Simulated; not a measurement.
# La (sc type): a single-point run

The task is a single-point run on La (sc type).

Method: DFT, LDA, all-electron PAW with datasets made for the crystal, scalar-relativistic.

5 further runs of the same task are left out: 5 that didn't finish. Runs told in other sessions of the task aren't counted.

## 1. The system as given

Symmetry: Pm-3m, No. 221, cubic system. Conventional cell: a = 3.176 Å, b = 3.176 Å, c = 3.176 Å, α = 90.00°, β = 90.00°, γ = 90.00°. La (site symmetry m-3m) is surrounded by 6 La at 3.18 Å.

Coordinates:

```cif
data_structure
_symmetry_space_group_name_H-M 'Pm-3m'
_symmetry_Int_Tables_number 221
_cell_length_a 3.1759
_cell_length_b 3.1759
_cell_length_c 3.1759
_cell_angle_alpha 90.000
_cell_angle_beta 90.000
_cell_angle_gamma 90.000
_cell_volume 32.03
loop_
_atom_site_label
_atom_site_type_symbol
_atom_site_symmetry_multiplicity
_atom_site_Wyckoff_symbol
_atom_site_fract_x
_atom_site_fract_y
_atom_site_fract_z
_atom_site_occupancy
La1 La 1 a 0.00000 0.00000 0.00000 1
```

## 2. The calculation

Contents of input.yaml:

```yaml
crystal:
  lattice:
    - [3.1759406343, 0.0, 0.0]
    - [0.0, 3.1759406343, 0.0]
    - [0.0, 0.0, 3.1759406343]
  atoms:
    - { symbol: La, position: [0.0, 0.0, 0.0] }
kpoints:
  mp_grid: { grid: [13, 13, 13] }
scf:
  occupations: { method: methfessel_paxton, width: 1.0 }
  max_iter: 75
hamiltonian:
  xc: lda
  pseudopotentials: { kind: all_electron, datasets: crystal }
output:
  forces: true
  stress: true
  eigenvalues: true
```

On the command line:

```bash
> dft run input.yaml --threads 1 --pin off --max-ram 2048MiB --backend cpu --events-out ev --progress --plain --runs-dir out
```

**Question.** How will this run end, and is anything wrong with its input?

This run ends as converged, with warnings (crystal datasets made). That alone doesn't make the input a sound one.

In the input, scf.occupations.method is methfessel_paxton; scf.occupations.width is 1.0. The width is far wider than usual, so occupations near the Fermi level are blurred and the entropy term grows.

The test: set scf.occupations.method to fermi_dirac and scf.occupations.width to 0.05.

Of two timed runs behind this, the shorter took 2.5 s of wall time and the longer 3.2 s, on one thread of AMD EPYC 9R45 (Zen 5). The hosts were shared with other jobs. The program was a development build.
